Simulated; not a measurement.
# Structure relaxation of BiBr

All numbers below come from DFT PBE, scalar-relativistic, plane waves, PAW. Cutoff 420 eV, Γ-centred k mesh, Gaussian smearing, no spin polarisation in the final step.

BiBr was placed on the GeS structure type (Pnma, No. 62), with Bi in place of Ge, Br in place of S, at a guessed volume.

```xyz
8
Lattice="12.7813 0.0000 0.0000 0.0000 4.4685 0.0000 0.0000 0.0000 5.2643" Properties=species:S:1:pos:R:3 pbc="T T T"
Bi    1.5465    1.1171    0.5580
Bi   11.2347    3.3514    4.7063
Bi    4.8441    3.3514    3.1902
Bi    7.9372    1.1171    2.0741
Br   10.8896    1.1171    2.6480
Br    1.8916    3.3514    2.6164
Br    8.2823    3.3514    0.0158
Br    4.4990    1.1171    5.2485
```

Cell and atoms relax at zero pressure; the relaxation can't lower the symmetry of the start. After a coarse first stage the cell is made exact in the group found at 0.06 Å.

Formation energies are uncorrected and refer to the elements' standard structures at the same level.

(1) Which crystal results?

(2) What are its volume, energy, density and gap?

Results:

(1) It keeps Pnma (No. 62), but not the shape of the type it started on. Conventional cell: a = 11.451 Å, b = 4.432 Å, c = 6.228 Å. Bi has 1 Br at 2.73 Å and 2 Bi at 3.11 Å (next Br at 3.44 Å); Br has 1 Bi at 2.73 Å.

Space group Pnma (No. 62). a = 11.451 Å, b = 4.432 Å, c = 6.228 Å, α = 90.00°, β = 90.00°, γ = 90.00°
| atom | site | symmetry | x | y | z |
| --- | --- | --- | --- | --- | --- |
| Bi | 4c | .m. | 0.0471 | 0.2500 | 0.1524 |
| Br | 4c | .m. | 0.8467 | 0.2500 | 0.3908 |

(2) The volume per atom is 39.51 Å³, the density is 6.07 g/cm³ and the energy over the elements is -0.380 eV/atom. The gap on the 4×8×6 mesh is 0.06 eV.

The final run used a 4×8×6 mesh on its 8-atom cell and 0.01 eV smearing. Spin–orbit coupling is left out. Symmetry constrained the relaxation, so the result can be a saddle point.

Cost: 3 runs of about 13 core-minutes in all, on Arm Neoverse V1 (shared hosts).